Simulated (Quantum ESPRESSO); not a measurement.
A calculation with Quantum ESPRESSO 7.5 of GaF (ASE script, structure from a P1 CIF):

run.py

```python
import numpy as np
from ase.calculators.espresso import Espresso, EspressoProfile
from ase.io import read

atoms = read('GaF.cif')

input_data = {
    'control': {'calculation': 'scf', 'prefix': 'pwscf', 'outdir': './tmp', 'tprnfor': True, 'tstress': True, 'disk_io': 'nowf'},
    'system': {'ecutwfc': 70.0, 'ecutrho': 560.0, 'nbnd': 16, 'occupations': 'smearing', 'smearing': 'fd', 'degauss': 0.00367493},
    'electrons': {'conv_thr': 4e-10, 'electron_maxstep': 120, 'mixing_beta': 0.5},
}
pseudopotentials = {'F': 'f_pbe_v1.4.uspp.F.UPF', 'Ga': 'Ga.pbe-dn-kjpaw_psl.1.0.0.UPF'}
profile = EspressoProfile(command='pw.x', pseudo_dir='pseudo')
dft = Espresso(profile=profile, input_data=input_data, pseudopotentials=pseudopotentials, kpts=(9, 9, 7), koffset=(0, 0, 0))
atoms.calc = dft

print(f'energy {atoms.get_potential_energy():.8f} eV')
print('forces (eV/A)')
print(np.round(atoms.get_forces(), 6))
print('stress (eV/A^3, Voigt)')
print(np.round(atoms.get_stress(), 8))
print(f'Fermi level {dft.get_fermi_level():.4f} eV')
```

The input GaF.cif:

```cif
data_GaF
_cell_length_a 2.88765510
_cell_length_b 2.88765510
_cell_length_c 3.91613090
_cell_angle_alpha 90.00000000
_cell_angle_beta 90.00000000
_cell_angle_gamma 90.00000000
_space_group_name_H-M_alt 'P1'
_space_group_name_Hall 'P 1'
_space_group_IT_number 1
loop_
_space_group_symop_operation_xyz
'x,y,z'
loop_
_atom_site_label
_atom_site_type_symbol
_atom_site_symmetry_multiplicity
_atom_site_Wyckoff_symbol
_atom_site_fract_x
_atom_site_fract_y
_atom_site_fract_z
_atom_site_occupancy
Ga1 Ga 1 a 0.0000000000 0.0000000000 0.0000000000 1
F1 F 1 a 0.5000000000 0.5000000000 0.5000000000 1
```

Potentials or basis: SSSP 1.3 efficiency PBE.

The run is started by

```bash
$ OMP_NUM_THREADS=1 python run.py
```

The cell was built by a generator and needn't be a form met in nature.

Problem. Write the same calculation in another form: native input, structure typed inline.

Solution. As run:

Contents of pw.in:

```
&CONTROL
  calculation = 'scf'
  prefix = 'pwscf'
  outdir = './tmp'
  pseudo_dir = './pseudo'
  tprnfor = .true.
  tstress = .true.
  disk_io = 'low'
/
&SYSTEM
  ibrav = 0
  nat = 2
  ntyp = 2
  ecutwfc = 70
  ecutrho = 560
  nbnd = 16
  occupations = 'smearing'
  smearing = 'fd'
  degauss = 0.00367493
/
&ELECTRONS
  conv_thr = 4d-10
  electron_maxstep = 120
  mixing_beta = 0.5
/
ATOMIC_SPECIES
Ga    69.7230 Ga.pbe-dn-kjpaw_psl.1.0.0.UPF
F     18.9984 f_pbe_v1.4.uspp.F.UPF
CELL_PARAMETERS angstrom
   2.8876551000    0.0000000000    0.0000000000
   0.0000000000    2.8876551000    0.0000000000
   0.0000000000    0.0000000000    3.9161309000
ATOMIC_POSITIONS crystal
Ga     0.0000000000    0.0000000000    0.0000000000
F      0.5000000000    0.5000000000    0.5000000000
K_POINTS automatic
9 9 7 0 0 0
```

Contents of pp_density.in:

```
&INPUTPP
  prefix = 'pwscf'
  outdir = './tmp'
  filplot = 'density.dat'
  plot_num = 0
/
&PLOT
  nfile = 1
  filepp(1) = 'density.dat'
  iflag = 3
  output_format = 6
  fileout = 'density.cube'
/
```

File pp_potential.in:

```
&INPUTPP
  prefix = 'pwscf'
  outdir = './tmp'
  filplot = 'potential.dat'
  plot_num = 11
/
&PLOT
  nfile = 1
  filepp(1) = 'potential.dat'
  iflag = 3
  output_format = 6
  fileout = 'potential.cube'
/
```

Potentials or basis: SSSP 1.3 efficiency PBE.

Run with:

```bash
$ OMP_NUM_THREADS=1 pw.x -in pw.in > pw.out
$ OMP_NUM_THREADS=1 pp.x -in pp_density.in > pp_density.out
$ OMP_NUM_THREADS=1 pp.x -in pp_potential.in > pp_potential.out
```

Both were run:

|  | ASE script, structure from a P1 CIF | native input, structure typed inline |
| --- | --- | --- |
| Pressure | -3.9 GPa | -3.9 GPa |
| Band gap on the k mesh | 0.32 eV, indirect (least direct gap 1.57 eV) | 0.32 eV, indirect (least direct gap 1.57 eV) |

Keys that steer only the numerical path or the files written may differ.

Caveat: an odd mesh through Γ misses points on the zone boundary, where band edges often lie.

Of two timed runs behind this (PBE single point; inputs of 2 atoms), the shorter took 26 s of wall time and the longer 27 s, on one thread of Intel Xeon 6975P-C (Granite Rapids). The hosts were shared, so the times are rough.
